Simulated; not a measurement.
# ThMn2Si2 (ThCr2Si2 type): zero-pressure volume and bulk modulus with RPBE + D4

One table from this session's results is given with a row withheld; the runs are named, their logs left out.

Program: an electronic-structure code. Level of theory: DFT RPBE + D4, scalar-relativistic, plane waves, PAW. These are calculated values, not measurements.

1 further run of the same task is left out (set aside as unsound or not needed).

## The system as given

It takes space group I4/mmm (No. 139, tetragonal). Conventional cell: a = 4.013 Å, b = 4.013 Å, c = 10.533 Å, α = 90.00°, β = 90.00°, γ = 90.00°. Th (site symmetry 4/mmm) has 8 Si at 3.12 Å and 8 Mn at 3.31 Å as nearest neighbours. Around Mn (site symmetry -4m2) lie 4 Si at 2.41 Å. Si (site symmetry 4mm) is surrounded by 4 Mn at 2.41 Å and 1 Si at 2.61 Å and 4 Th at 3.12 Å.

Coordinates:

```
CELL_PARAMETERS angstrom
-2.00671 2.00671 5.26633
2.00671 -2.00671 5.26633
2.00671 2.00671 -5.26633
ATOMIC_POSITIONS crystal
Th 0.00000 0.00000 0.00000
Mn 0.75000 0.25000 0.50000
Mn 0.25000 0.75000 0.50000
Si 0.37592 0.37592 0.00000
Si 0.62408 0.62408 0.00000
```

At PBE, an earlier run found -3.43 GPa for this cell of 16.966 Å³/atom (8×8×8 mesh), a metal on this mesh, moments in the atoms' spheres Mn 1.86; Si -0.06 μB. The cell is stretched at this level.

Set-up of the first run:

Contents of input.yaml:

```yaml
crystal:
  lattice:
    - [-2.0067078692, 2.0067078692, 5.2663336323]
    - [2.0067078692, -2.0067078692, 5.2663336323]
    - [2.0067078692, 2.0067078692, -5.2663336323]
  atoms:
    - { symbol: Th, position: [0.0, 0.0, 0.0] }
    - { symbol: Mn, position: [0.75, 0.25, 0.5], spin: 2.04 }
    - { symbol: Mn, position: [0.25, 0.75, 0.5], spin: 2.04 }
    - { symbol: Si, position: [0.3759161831, 0.3759161831, 0.0] }
    - { symbol: Si, position: [0.6240838169, 0.6240838169, 0.0] }
basis:
  ecutwfc: 420
  ecutrho_ratio: 4
kpoints:
  mp_grid: { grid: [8, 8, 8] }
hamiltonian:
  xc: rpbe
  dispersion: d4
scf:
  occupations: { method: gaussian, width: 0.05 }
output:
  forces: true
  stress: true
  eigenvalues: true
  populations: true
magnetization:
  spin_polarized: true
relax:
  f_tol: 0.02
  max_steps: 40
  cell: { stress_tol: 0.2, fix: [volume] }
checkpoint:
  read: start.run
  write: ck
  compress: false
  write_wavefunctions: false
  write_every: 100000
```

start.run holds the state of a PBE run on this cell.

On the command line:

```console
dft run input.yaml --threads 8 --pin off --max-ram 12288MiB --backend cpu --events-out ev --progress --plain --runs-dir out
```

Among the steps run: At the given cell; Stepping to 16.117 Å³/atom; Stepping to 16.032 Å³/atom; Volume × 1.02 of the new zero; Volume × 1.04 of the new zero; Volume × 1.06 of the new zero; Volume × 1.08 of the new zero.

One of the session's tables, all rows but one given; the rest of the session is left out.

It belongs to the step «Energy and pressure against volume». 

| volume (Å³/atom) | energy (meV/atom) | pressure (GPa) |
| --- | --- | --- |
| 16.032 | 0.00 | -0.27 |
| 16.353 | 3.50 | -3.17 |
| 16.674 | 12.50 | -5.74 |
| 16.994 | ? | ? |
| 17.315 | 44.40 | -10.07 |

**Question.** Estimate the row for volume (Å³/atom) = 16.994.

Worked estimate for «energy (meV/atom)». A straight line through the neighbours (16.674, 12.50) and (17.315, 44.40) gives 12.50 + (44.40 − 12.50) × (16.994 − 16.674) / (17.315 − 16.674) = 28.43; a parabola fitted to 3 rows on both sides gives 26.10.

The run gave: energy (meV/atom): 26.30; pressure (GPa): -8.02. In «energy (meV/atom)» the line misses by +2.13 and the parabola by -0.20.

Run times: 8 of the runs behind this (inputs of 5 atoms) took 13 to 17 s of wall time each (median 15 s), on 8 threads of Arm Neoverse V1. Among them: PBE fixed-volume relaxation, 13 s. The hosts were shared, so the times are rough. The program was a development build.
